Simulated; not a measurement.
A crystal relaxed with r2SCAN in a PAW code has space group P3m1 (No. 156) and a = 3.804 Å, c = 12.428 Å.

```csv
atom,site,x,y,z
N,1c,0.6667,0.3333,0.9977
As,1c,0.6667,0.3333,0.4993
As,1b,0.3333,0.6667,0.7704
As,1b,0.3333,0.6667,0.2284
Xx,1c,0.6667,0.3333,0.8473
Xx,1c,0.6667,0.3333,0.3018
Xx,1b,0.3333,0.6667,0.5732
Xx,1b,0.3333,0.6667,0.0319
```

With r2SCAN the gap is 0.21 eV and direct, at Γ. HSE06 gives a direct gap of 0.46 eV at Γ. PBE gives a gap of zero: filled and empty bands touch at Γ. Meshes: r2SCAN 12×12×2, HSE06 6×6×2, PBE 12×12×2.

**Question.** Which element is Xx?
A. Al
B. B
C. In
D. Ga

**Answer.** A. Xx is Al: Al4As3N as one 8-atom ordering (P3m1) on the wurtzite lattice. N is surrounded by 4 Al at 1.87–2.24 Å; As is surrounded by 4 Al at 2.38–2.45 Å; As is surrounded by 4 Al at 2.40–2.45 Å; As is surrounded by 4 Al at 2.38–2.44 Å; Al is surrounded by 1 N at 1.87 Å and 3 As at 2.40 Å; Al is surrounded by 4 As at 2.38–2.45 Å; Al is surrounded by 3 N at 2.24 Å and 1 As at 2.44 Å.

The calculation is spin-unpolarised, and the structure need not be a phase that has been made.

Spin-orbit coupling is left out.

The meshes of the hybrids are coarse, so their gaps aren't converged to the digits shown.

Wall times with 8 atoms in the input: PBE band structure, 14 s; r2SCAN single point, 15 s; PBE relaxation, 58 s; r2SCAN relaxation, 61 s; HSE06 single point, 2.6 min. They ran on 4 threads of Arm Neoverse V1. This isn't a like-for-like benchmark. The hosts were shared, so the times are rough. The program was a development build.
